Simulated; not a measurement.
**MgNi2Te3: stable or not**

The structure comes from a generated guess, relaxed at this level; another structure or a mixture of phases may lie lower.

Method: DFT PBE, scalar-relativistic, plane waves, PAW. Cutoff 420 eV, Γ-centred 6×6×6 mesh (12-atom cell), Gaussian smearing of 0.10 eV, no spin polarisation.

```cif
data_structure
_symmetry_space_group_name_H-M 'P 1'
_symmetry_Int_Tables_number 1
_cell_length_a 7.0953
_cell_length_b 7.0953
_cell_length_c 7.0953
_cell_angle_alpha 60.283
_cell_angle_beta 60.283
_cell_angle_gamma 60.283
_cell_volume 254.19
loop_
_atom_site_label
_atom_site_type_symbol
_atom_site_fract_x
_atom_site_fract_y
_atom_site_fract_z
_atom_site_occupancy
Mg1 Mg 0.50000 0.50000 0.50000 1
Mg2 Mg 0.00000 0.00000 0.00000 1
Ni1 Ni 0.84255 0.84255 0.84255 1
Ni2 Ni 0.15745 0.15745 0.15745 1
Ni3 Ni 0.65745 0.65745 0.65745 1
Ni4 Ni 0.34255 0.34255 0.34255 1
Te1 Te 0.94879 0.25000 0.55121 1
Te2 Te 0.55121 0.94879 0.25000 1
Te3 Te 0.25000 0.55121 0.94879 1
Te4 Te 0.44879 0.05121 0.75000 1
Te5 Te 0.05121 0.75000 0.44879 1
Te6 Te 0.75000 0.44879 0.05121 1
```

Formation energies are uncorrected and refer to the elements' standard structures at the same level.

Problem. These tests were run: energy against the elements; random kick, then relaxation without symmetry; phonons at Γ; elastic tensor. What do they show?

Solution.

| test | result |
| --- | --- |
| energy against the elements | −0.24 eV/atom |
| random kick, then relaxation without symmetry | returns |
| phonons at Γ | lowest optical mode 33 cm⁻¹ |
| elastic tensor | least eigenvalue 11 GPa |

It fails none of these tests outright. Whether a mixture of other phases lies lower isn't tested here. Phonons away from Γ weren't computed. Undecided within the accuracy: elastic tensor.

These runs have no spin–orbit coupling, which can matter for Te. The reference form of Te is held partly by dispersion forces, which this level lacks. Trial moments died out on the coarse mesh, so the last step has no spin; another magnetic start might hold. The kick test ran on a coarse mesh. The run for the phonons used a 6×6×6 k mesh and Fermi–Dirac smearing of 0.15 eV. The run for the elastic tensor used a 6×6×6 k mesh and Fermi–Dirac smearing of 0.15 eV.

Wall times, where recorded: PBE single point (12 atoms), 13 s; PBE cell relaxation (2 runs, 12 atoms), 42 to 80 s each; PBE elastic-constant run (12 atoms), 14 min; PBE phonon run, 34 min. They ran on 4 threads of Intel Xeon at 2.6 GHz (Ice Lake). Launch command: `dft run input.yaml --threads 4 --pin off --max-ram 8192MiB --backend cpu --events-out ev --progress --plain --runs-dir out`. This isn't a like-for-like benchmark. The hosts were shared, so the times are rough. The program was a development build.
